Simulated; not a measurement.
Computed with DFT PBE, scalar-relativistic, plane waves, PAW. All cells share a 420 eV cutoff and Γ-centred k meshes spaced at most about 0.3 Å⁻¹ (2π included). No spin polarisation in the final relaxations.

Temperature and zero-point effects are left out. All come from trial cells, and lower structures may exist.

Task: These unrelaxed guesses for MgSe are each relaxed within their symmetry. Order them by the energy at which they end, lowest first.
A.

```xyz
2
Lattice="3.0541 0.0000 0.0000 0.0000 3.1121 0.0000 0.0000 0.0000 4.8771" Properties=species:S:1:pos:R:3 pbc="T T T"
Mg    0.0000    0.0000    0.0000
Se    0.0000    1.5561    2.4386
```

B.

```xyz
2
Lattice="4.4903 0.0000 0.0000 -2.2451 3.8887 0.0000 0.0000 0.0000 2.7588" Properties=species:S:1:pos:R:3 pbc="T T T"
Mg    0.0000    0.0000    0.0000
Se    2.2451    1.2962    1.3794
```

Result: B (ends in P-6m2, tungsten carbide type, 0 meV/atom), A (ends in P4/mmm, 132 meV/atom).

No dispersion correction is applied, so the spacing and binding between layers, chains or molecules are poorly described (P4/mmm), and this can change margins and order among such cells. Cells relaxed within their symmetry can be saddle points. The part of the Crystallography Open Database at hand lists MgSe in space group No. 225, which no cell shown has. Some structure types and database cells were kept out of the candidates from the start, so a known form may be missing.

Of two of the runs behind this (PBE cell relaxation; inputs of 2 atoms), the shorter took 2.6 s of wall time and the longer 8 s, on one thread of AMD EPYC 9R45 (Zen 5). Launch command: `dft run input.yaml --threads 1 --pin off --max-ram 2560MiB --backend cpu --events-out ev --progress --plain --runs-dir out`. The hosts were shared, so the times are rough. The program was a development build.
